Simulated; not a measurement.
Theory: DFT PBE, scalar-relativistic, plane waves, PAW. Settings: cutoff 420 eV, Γ-centred meshes spaced at most about 0.3 Å⁻¹, and about 0.25 Å⁻¹ or finer for metals (2π included), Gaussian smearing. No spin polarisation in the final relaxations.

Each of these unrelaxed guesses is relaxed in cell and atoms within its symmetry. A guess keeps its type if space group and coordination stay and the shape of the cell changes little (axis ratios within about 15 %, angles within 6°); the volume may change.

1. Ca4AlO

Space group P-6m2 (No. 187). a = 5.784 Å, b = 5.784 Å, c = 4.393 Å, α = 90.00°, β = 90.00°, γ = 120.00°
```csv
atom,site,symmetry,x,y,z
Ca,1c,-6m2,0.3333,0.6667,0.0000
Ca,3k,mm2,0.1676,0.3353,0.5000
Al,1e,-6m2,0.6667,0.3333,0.0000
O,1a,-6m2,0.0000,0.0000,0.0000
```

2. Ir2Ru3

Space group I4/mmm (No. 139). a = 2.686 Å, b = 2.686 Å, c = 18.996 Å, α = 90.00°, β = 90.00°, γ = 90.00°
```
atom  site  symmetry       x       y       z
  Ru    4e       4mm  0.5000  0.5000  0.2000
  Ru    2b     4/mmm  0.5000  0.5000  0.0000
  Ir    4e       4mm  0.5000  0.5000  0.4000
```

3. Y3Zr2F

Space group I4/mmm (No. 139). a = 5.370 Å, b = 5.370 Å, c = 9.804 Å, α = 90.00°, β = 90.00°, γ = 90.00°
```json
{"atom": "Y", "site": "4e", "symmetry": "4mm", "x": "0.5000", "y": "0.5000", "z": "0.1782"}
{"atom": "Y", "site": "2a", "symmetry": "4/mmm", "x": "0.0000", "y": "0.0000", "z": "0.0000"}
{"atom": "Zr", "site": "4d", "symmetry": "-4m2", "x": "0.0000", "y": "0.5000", "z": "0.2500"}
{"atom": "F", "site": "2b", "symmetry": "4/mmm", "x": "0.5000", "y": "0.5000", "z": "0.0000"}
```

4. ScTa2N3

Space group R-3m:H (No. 166). a = 5.047 Å, b = 5.047 Å, c = 10.941 Å, α = 90.00°, β = 90.00°, γ = 120.00°
```csv
atom,site,symmetry,x,y,z
Sc,3a,-3m,0.0000,0.0000,0.0000
Ta,6c,3m,0.3333,0.6667,0.2967
N,9d,.2/m,0.8333,0.1667,0.1667
```

Problem. Which guesses survive the relaxation?

Solution. Guesses 2 and 3 keep their type.

| guess | kept | start group | end group | V start (Å³/atom) | V end | b/a and c/a, end over start | nearest neighbours start | nearest neighbours end |
| --- | --- | --- | --- | --- | --- | --- | --- | --- |
| 1 | no | P-6m2 | P-6m2 | 21.2 | 36.0 | 1.00, 0.51 | Al 18, Ca 6/8, O 6 | Al 2, Ca 2/8, O 6 |
| 2 | yes | I4/mmm | I4/mmm | 13.7 | 14.1 | 1.00, 1.00 | Ir 12, Ru 12 | Ir 12, Ru 12 |
| 3 | yes | I4/mmm | I4/mmm | 23.6 | 31.2 | 1.00, 1.05 | F 2, Y 1/2, Zr 4 | F 2, Y 1/2, Zr 4 |
| 4 | no | R-3m | R-3m | 13.4 | 13.6 | 1.00, 0.72 | N 8, Sc 6, Ta 16 | N 4, Sc 6, Ta 3 |

Neighbours count within 15 % of an atom's shortest distance; end groups are read at 0.02 Å (0.05 Å in metals).

Spin–orbit coupling, which can matter for Ir and Ta, is left out. A magnetic state wasn't ruled out in cells without spin, among them Y3Zr2F I4/mmm. Cells relaxed within their symmetry can be saddle points.

In counts of neighbours, a slash parts the counts of unlike sites.

Timing: 4 of the runs behind this (PBE cell relaxation; inputs of 5 to 6 atoms) needed 3.9 to 5.4 min of wall time each, on 1 to 4 threads of Intel Xeon at 2.5 GHz (Skylake/Cascade Lake). Launch command of the longest: `dft run input.yaml --threads 4 --pin off --max-ram 8192MiB --backend cpu --events-out ev --progress --plain --runs-dir out`. The hosts were shared, and the program was a development build.
